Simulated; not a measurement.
All numbers below come from an electronic-structure code, DFT PBE, scalar-relativistic, plane waves, PAW. Several structures of TlPdN from a search were relaxed, and the powder pattern of one of them was computed from 10° to 70° in 2θ (λ = 1.5406 Å).

Cu Kα1 powder pattern (kinematic, no thermal factors).
```
2θ (°)  relative intensity
 15.83                   1
 15.94                   2
 19.41                  44
 22.43                  20
 22.54                   7
 25.22                  58
 27.57                   4
 27.64                 100
 31.97                  24
 32.01                  82
 32.21                   8
 33.96                  12
 35.92                  41
 36.08                  84
 37.64                   9
 37.72                  13
 37.88                  19
 39.40                  71
 39.60                  13
 41.11                  16
 42.76                   2
 42.90                  45
 45.78                  35
 46.01                   3
 47.30                   5
 47.50                   8
 48.79                   3
 50.23                   6
 50.36                   8
 51.61                   2
 51.66                  17
 51.77                   3
 51.98                   3
 53.35                   7
 54.33                   4
 54.68                  15
 56.92                   8
 57.08                   4
 57.30                  17
 58.38                   4
 59.52                  19
 59.63                  39
 59.67                   3
 59.86                   7
 60.71                   2
 61.10                   4
 63.20                   5
 63.53                   4
 64.58                  46
 66.83                   4
 66.93                   2
 67.39                  10
 67.94                   2
 68.01                   2
 69.13                   2
 69.21                   4
```

Question: Which structure gives it?
A. Space group Immm (No. 71), orthorhombic, a = 3.714 Å, b = 5.842 Å, c = 5.953 Å. Around Tl lie 2 N at 2.92 Å, 2 Pd at 2.98 Å, 4 Pd at 3.46 Å, 4 N at 3.51 Å and 2 Tl at 3.71 Å; Pd is surrounded by 2 N at 1.86 Å, 2 Tl at 2.98 Å and 4 Tl at 3.46 Å; around N lie 2 Pd at 1.86 Å, 2 Tl at 2.92 Å and 4 Tl at 3.51 Å.
B. Space group Pmmm (No. 47), orthorhombic, a = 3.978 Å, b = 5.367 Å, c = 5.503 Å. Tl on its first site has 4 Pd at 3.00 Å, 4 Tl at 3.40 Å and 8 N at 3.40 Å; around Pd lie 2 N at 2.12 Å, 2 Pd at 2.70–2.80 Å, 2 N at 2.79 Å, 2 Tl at 3.00 Å and 4 Tl at 3.62 Å; N is surrounded by 1 N at 1.22 Å, 2 Pd at 2.12 Å, 2 Pd at 2.79 Å and 6 Tl at 3.40–3.43 Å; 1 more site not described.
C. Space group Pmn2_1 (No. 31), orthorhombic, a = 3.759 Å, b = 6.189 Å, c = 5.041 Å. Around Tl lie 3 N at 2.90–3.06 Å, 4 Pd at 3.13–3.18 Å and 1 N at 3.46 Å; around Pd lie 3 N at 2.03 Å and 4 Tl at 3.13–3.18 Å; N has 3 Pd at 2.03 Å and 3 Tl at 2.90–3.06 Å.
D. Space group Pmma (No. 51), orthorhombic, a = 7.921 Å, b = 5.554 Å, c = 5.595 Å. Tl on a site of symmetry 2/m has 4 Pd at 3.10 Å, 4 N at 3.26 Å and 4 Tl at 3.55 Å; around Pd lie 2 N at 2.13 Å, 1 Pd at 2.69 Å, 2 N at 2.80 Å, 1 Pd at 2.86 Å and 4 Tl at 3.04–3.10 Å; around N lie 1 N at 1.22 Å, 2 Pd at 2.13 Å, 2 Pd at 2.80 Å, 1 Tl at 3.01 Å and 2 Tl at 3.26 Å; 1 more site not described.

Answer: D. Its strongest line, at 2θ = 27.64°, has d = λ/(2 sin θ) = 3.225 Å and is the (2 1 0) reflection of the conventional Pmma cell with a = 7.921 Å, b = 5.554 Å, c = 5.595 Å. The others have their strongest lines at 28.5° (Immm); 32.4° (Pmmm); 33.0° (Pmn2_1). In energy it is the lowest of those shown.

These are computed cells and needn't be stable.

Time and hardware: 4 of the runs behind this (PBE cell relaxation; inputs of 3 to 12 atoms) took 85 s to 8.2 min of wall time each, on one thread of Arm Neoverse V2. Launch command: `dft run input.yaml --threads 1 --pin off --max-ram 2560MiB --backend cpu --events-out ev --progress --plain --runs-dir out`. The hosts were shared with other jobs. The program was a development build.
